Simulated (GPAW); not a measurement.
The system is SmS.

```
Sm S
1.0
     0.00000    3.29967    3.29967
     3.29967    0.00000    3.29967
     3.29967    3.29967    0.00000
Sm S
1 1
Direct
  0.00000 0.00000 0.00000
  0.25000 0.25000 0.25000
```

Measurements of this composition are mostly on another form, of space group No. 225.

| Item | Value |
| --- | --- |
| Program | GPAW 26.7.0 |
| Task | relaxation of cell and atoms |
| Functional | LDA |
| Potentials or basis | the program's PAW data sets (release 1.2.1) made for this functional |
| Cutoff | 800 eV |
| Basis | pw |
| k mesh | 5 × 5 × 5 |
| Occupations | fermi-dirac, width 0.05 eV |
| Spin | collinear spin, ferromagnetic start |
| Starting moments | [5.0, 0.0] μB |

At the start: pressure -4.5 GPa; volume 35.93 Å³/atom.

Question: How do energy, volume and symmetry change on relaxing?

Answer: Over 5 steps the energy falls by 78.1 meV/atom and the volume is 31.16 Å³/atom (-13.3 %); space group F-43m (No. 216, to 0.05 Å); moment 6.00 μB per cell.

The path:
| step | energy change (eV) | largest force (eV/Å) | pressure (GPa) | volume (Å³) |
| --- | --- | --- | --- | --- |
| 1 | 0.0000 | 0.0000 | -4.52 | 71.85 |
| 2 | -0.0416 | 0.0000 | -4.01 | 70.31 |
| 3 | -0.1529 | 0.0000 | 0.98 | 60.96 |
| 4 | -0.1560 | 0.0000 | -0.13 | 62.50 |
| 5 | -0.1562 | 0.0000 | 0.00 | 62.31 |

Final structure:
```
Sm S
1.0
     0.00000    3.14662    3.14662
     3.14662    0.00000    3.14662
     3.14662    3.14662    0.00000
Sm S
1 1
Direct
  0.00000 0.00000 0.00000
  0.25000 0.25000 0.25000
```

Caveat: one-centre terms of the f shell are cut off; the magnetic or orbital state may not be the lowest; each step starts from the last one's moments, so a moment once lost doesn't come back; the real-space grid changes only in steps as the cell moves; without U or exact exchange the f levels are misplaced, which can close gaps and shift moments and volumes.

Time and hardware: the LDA cell relaxation behind this (2 atoms in its input) took 3.1 min (wall time) on one thread of Arm Neoverse V2. The host was shared, so the time is rough.
